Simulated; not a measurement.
Level of theory: DFT PBE, scalar-relativistic, plane waves, PAW. Cutoff 420 eV, Γ-centred meshes of about 0.25 Å⁻¹ or finer for metals and 0.3 Å⁻¹ for insulators (2π included), Gaussian smearing. No spin polarisation.

These are static total energies at zero pressure.

Two forms of Mg5O were relaxed alike.

A.

```cif
data_structure
_symmetry_space_group_name_H-M 'P3m1'
_symmetry_Int_Tables_number 156
_cell_length_a 3.2399
_cell_length_b 3.2399
_cell_length_c 13.2130
_cell_angle_alpha 90.000
_cell_angle_beta 90.000
_cell_angle_gamma 120.000
_cell_volume 120.12
loop_
_atom_site_label
_atom_site_type_symbol
_atom_site_symmetry_multiplicity
_atom_site_Wyckoff_symbol
_atom_site_fract_x
_atom_site_fract_y
_atom_site_fract_z
_atom_site_occupancy
Mg1 Mg 1 a 0.00000 0.00000 0.02370 1
Mg2 Mg 1 b 0.33333 0.66667 0.22702 1
Mg3 Mg 1 c 0.66667 0.33333 0.80654 1
Mg4 Mg 1 a 0.00000 0.00000 0.41664 1
Mg5 Mg 1 b 0.33333 0.66667 0.61038 1
O1 O 1 b 0.33333 0.66667 0.07572 1
```

B.

```cif
data_structure
_symmetry_space_group_name_H-M 'P-3m1'
_symmetry_Int_Tables_number 164
_cell_length_a 3.1487
_cell_length_b 3.1487
_cell_length_c 12.8065
_cell_angle_alpha 90.000
_cell_angle_beta 90.000
_cell_angle_gamma 120.000
_cell_volume 109.96
loop_
_atom_site_label
_atom_site_type_symbol
_atom_site_symmetry_multiplicity
_atom_site_Wyckoff_symbol
_atom_site_fract_x
_atom_site_fract_y
_atom_site_fract_z
_atom_site_occupancy
Mg1 Mg 2 d 0.33333 0.66667 0.09633 1
Mg2 Mg 1 b 0.00000 0.00000 0.50000 1
Mg3 Mg 2 d 0.33333 0.66667 0.70165 1
O1 O 1 a 0.00000 0.00000 0.00000 1
```

Problem. Which would you expect to be lower, and how large is the difference?

Solution. They are level within the accuracy (2 meV/atom apart, with A the lower in these runs). A has space group P3m1 (No. 156), 20.0 Å³/atom and no gap on its mesh; B has space group P-3m1 (No. 164), 18.3 Å³/atom and no gap. Counting Mg atoms around O (those within 1.25 times the shortest such distance or 1.15 times the sum of covalent radii), A has O 4 and B has O 6. In A, around Mg on its first site lie 3 O at 1.99 Å and 12 Mg at 3.24–3.43 Å; around Mg on its second site lie 1 O at 2.00 Å and 12 Mg at 3.13–3.27 Å; O has 4 Mg at 1.99–2.00 Å; 3 more sites not described. In B, around Mg on a site of symmetry 3m lie 3 O at 2.20 Å and 12 Mg at 3.06–3.16 Å; Mg on a site of symmetry -3m is surrounded by 12 Mg at 3.15–3.16 Å; O is surrounded by 6 Mg at 2.20 Å; 1 more site not described. Both come from trial cells of a structure search, whose lowest cell (P-3m1, 18.2 Å³/atom) lies 46 meV/atom below the lower of the two.

The k mesh leaves some 4 meV/atom of noise in the energy of each metallic cell. Trial moments fell under 0.15 μB along the way in P3m1 and P-3m1; another start might hold them. With atoms moved at random, A came back. B had no clear such test and can be a saddle point. Some types were kept out of the candidates beforehand, so the set may lack a known form.

The near-degeneracy suggests that two ways of accommodating oxygen in a close-packed magnesium host almost balance. In A, oxygen has four Mg neighbours at 1.99–2.00 Å; in B it has six at 2.20 Å. Fewer but shorter, stronger contacts can offset a higher coordination number, as expected for largely ionic Mg–O bonding. The tetrahedral hole is the smaller one, so oxygen has to push the surrounding metal apart, which probably accounts for much of A's larger volume. Oxide formation takes up only part of the magnesium valence charge, and the remaining electrons naturally keep both forms metallic.

The energies therefore establish no preference for either oxygen site, and neither form is the ground state at this composition, since a lower cell is already known. Because B is denser, moderate compression should favour it over A. Whether any Mg5O arrangement survives against separation into Mg metal and rock-salt MgO, the phases normally found together, is a separate question that these energies don't address.

Wall times, where recorded: PBE single point (4 runs, 6 atoms), 5.3 to 9.4 s each; PBE cell relaxation (3 runs, 6 to 12 atoms), 27 to 58 s each. They ran on one thread of Intel Xeon 6975P-C (Granite Rapids). Launch command: `dft run input.yaml --threads 1 --pin off --max-ram 2560MiB --backend cpu --events-out ev --progress --plain --runs-dir out`. This isn't a like-for-like benchmark. The machines were shared with other jobs. The program was a development build.
